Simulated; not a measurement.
All numbers below come from DFT PBE, scalar-relativistic, plane waves, PAW. Settings: cutoff 420 eV, Γ-centred meshes spaced at most about 0.3 Å⁻¹, and about 0.25 Å⁻¹ or finer for metals (2π included), Gaussian smearing. No spin polarisation.

All energies are static (0 K, no zero-point motion).

Question: Order these relaxed structures of Al4Sn3 by energy, lowest first, with the energy over the lowest of them.
A.

```
Al Sn
1.0
     1.61823    0.93429   17.11096
    -1.61823    0.93429   17.11096
     0.00000   -1.86858   17.11096
Al Sn
4 3
Direct
  0.43952 0.43952 0.43952
  0.14653 0.14653 0.14653
  0.85347 0.85347 0.85347
  0.56048 0.56048 0.56048
  0.00000 0.00000 0.00000
  0.72558 0.72558 0.72558
  0.27442 0.27442 0.27442
```

B.

```
Al Sn
1.0
    -4.28587    4.28587    4.28587
     4.28587   -4.28587    4.28587
     4.28587    4.28587   -4.28587
Al Sn
8 6
Direct
  0.32914 0.50000 0.00000
  0.50000 0.00000 0.82914
  0.50000 0.00000 0.32914
  0.82914 0.50000 0.00000
  0.00000 0.32914 0.50000
  0.00000 0.82914 0.50000
  0.67086 0.67086 0.67086
  0.17086 0.17086 0.17086
  0.75000 0.87500 0.12500
  0.37500 0.25000 0.62500
  0.12500 0.75000 0.87500
  0.25000 0.62500 0.37500
  0.87500 0.12500 0.75000
  0.62500 0.37500 0.25000
```

Answer: A (0 meV/atom), B (58 meV/atom). Forms: A R-3m; B I-43d. Counting all near atoms (those within 1.25 times the shortest distance at each site; a plus sign parts nearer from farther groups; a slash parts the counts of unlike sites): A has Al 12/6+6, Sn 12; B has Al 9, Sn 8. Both come from invented guesses. Even the lowest of the cells shown lies +0.14 eV/atom against the elements.

Cells relaxed within their symmetry can be saddle points. Some types were kept out of the candidates beforehand, so the set may lack a known form.
